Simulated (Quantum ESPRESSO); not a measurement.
**NiO: single point with revPBE+U**

Crystal: NiO.

```
CELL_PARAMETERS angstrom
2.50462 0.00000 0.00000
0.00000 2.50462 0.00000
0.00000 0.00000 2.50462
ATOMIC_POSITIONS crystal
Ni 0.00000 0.00000 0.00000
O 0.50000 0.50000 0.50000
```

Measurements of this composition are mostly on another form, of space group No. 225.

```json
{
 "Program": "Quantum ESPRESSO 7.5",
 "Task": "single point",
 "Functional": "revPBE",
 "Potentials or basis": "PseudoDojo 0.4 SR PBEsol stringent",
 "Cutoff": "1415 eV",
 "Density cutoff": "5660 eV",
 "k mesh": "7 × 7 × 7",
 "Occupations": "gaussian, width 0.05 eV",
 "Spin": "collinear spin, ferromagnetic start",
 "Starting moments": "[2.0, 0.0] μB",
 "Hubbard terms": "Ni d U = 6 eV"
}
```

The pressure is 42.0 GPa and the band gap on the k mesh is none (metal or under the smearing width). The net moment is 2.00 μB per cell. The absolute moment is 2.04 μB per cell. The site moments are Ni +1.47; O +0.52 μB and the valence electrons inside the program's atomic spheres are Ni 15.93; O 5.87.

Levels at points of the mesh, in eV from the Fermi level:
Spin up:
| k point | band 9 | band 10 | band 11 | band 12 | band 13 | band 14 | band 15 | band 16 | band 17 | band 18 |
| --- | --- | --- | --- | --- | --- | --- | --- | --- | --- | --- |
| (0.00, 0.00, 0.00) | -4.96 | -4.96 | -2.84 | -2.84 | -2.84 | 2.07 | 16.74 | 16.74 | 22.31 | 22.31 |
Spin down:
| k point | band 7 | band 8 | band 9 | band 10 | band 11 | band 12 | band 13 | band 14 | band 15 | band 16 |
| --- | --- | --- | --- | --- | --- | --- | --- | --- | --- | --- |
| (0.00, 0.00, 0.00) | -5.83 | -1.91 | -1.91 | -1.91 | 0.15 | 0.15 | 0.15 | 2.57 | 16.94 | 16.94 |

Eigenvalues of the final occupation matrices:
| site | spin | trace | eigenvalues |
| --- | --- | --- | --- |
| Ni 1 3d | 1 | 4.98 | 0.99 0.99 1.00 1.00 1.00 |
| Ni 1 3d | 2 | 3.53 | 0.52 0.52 0.52 0.98 0.98 |

Wall time 20 s on 2 MPI ranks on Intel(R) Xeon(R) Platinum 8175M CPU @ 2.50GHz (Skylake/Cascade Lake), on a shared host, peak memory 0.2 GiB a rank.

Caveat: the k mesh is coarse; the potentials were made for another functional, which shifts forces and pressure; the pressure on the cell as given is tens of GPa; a cell with one magnetic atom can't hold antiferromagnetic order, which such compounds often take. The state reached can hang on the start; a lower one may exist.
